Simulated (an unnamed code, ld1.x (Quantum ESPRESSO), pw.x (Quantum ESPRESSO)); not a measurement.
From atom to crystal: TM potential for tantalum (Ta)

```
Element                 : Ta
Generator               : ld1.x (Quantum ESPRESSO) 7.5
Type                    : norm-conserving Troullier–Martins (Kleinman–Bylander form)
Functional              : PBE
Relativity              : scalar-relativistic
Frozen core             : [Xe] 4f14
Valence charge          : 5
Reference configuration : 5d3 6s1 6p0 (charge +1)
Partial waves           : 6s (bound): rc 2.95 bohr; 6p (bound, empty): rc 3.85 bohr; 5d (bound): rc 1.85 bohr
Local potential         : all-electron potential smoothed inside 2.75 bohr (lloc = -1)
Core correction         : a·sin(br)/r model core inside 1.80 bohr
```

Atomic tests: cutoffs needed: 30 Ry and 35 Ry (the cutoffs (Ry, on a coarse ladder) from which the occupation-weighted sum of valence levels, in a spherical-Bessel basis at the reference potential, stays within 10 and 1 mRy of its value at 400 Ry); ghost test: no extra level below or beside the all-electron valence levels (s, p, d, f tested) (spherical-Bessel basis up to 400 Ry, 20 bohr box); largest excitation error: -184 meV (all-electron minus pseudo) for 5d2 6s0 6p0, out of 7 test configurations.

Crystal test: diamond Ta in pw.x 7.5, no spin, 8³ k-points, Fermi–Dirac smearing 0.01 Ry, cutoffs 50/200 Ry. The reference is all-electron LAPW (unnamed code) with the same functional, mesh and smearing; V0 and B0 come from Birch–Murnaghan fits to the pressures at five volumes. Errors are pseudo minus all-electron; Δ is the rms difference of the E(V) curves that follow from these fits, minima aligned, over ±6 % about the mean V0. Mesh and smearing are coarse, so the numbers serve the comparison and aren't converged zero-temperature values; the lattice is a test structure that the element need not adopt.

All-electron: a0 = 6.108 Å (V0 = 28.49 Å³/atom), B0 = 68.6 GPa.

Problem. How far does the potential miss the all-electron equation of state?

Solution. mean pressure error (GPa): -1.51; a0 (Å): 6.061; a0 error (%): -0.76; B0 error (%): -2.8; Δ (meV/atom): 9.7. The largest radius (3.85 bohr) exceeds half the bond length (2.50 bohr), so the spheres overlap, which is one possible source of error among others. This is a poor potential for the solid. The logarithmic derivative shows an extra or strongly shifted pseudo pole above the reference energy (s near 0.20 Ry, p near 1.35 Ry).

| V (Å³/atom) | P all-electron (GPa) | P pseudo (GPa) |
| --- | --- | --- |
| 27.063 | 3.83 | 1.97 |
| 27.775 | 1.81 | 0.15 |
| 28.487 | -0.00 | -1.48 |
| 29.199 | -1.63 | -2.96 |
| 29.911 | -3.08 | -4.29 |

Problem. At the middle volume, how do free energy and pressure move when the wave cutoff is lowered (ecutrho kept at four times it)?

Solution.

```tsv
cutoff (Ry)	shift of F (meV/atom)	shift of P (GPa)
22	+331.9	-8.52
30	+16.1	-0.66
40	+2.0	+0.04
```

The run at the middle volume (29 k-points, 10 iterations) took about 14 s on one core of a shared host (Neoverse-V1, 32 threads, 247 GiB, load 18).
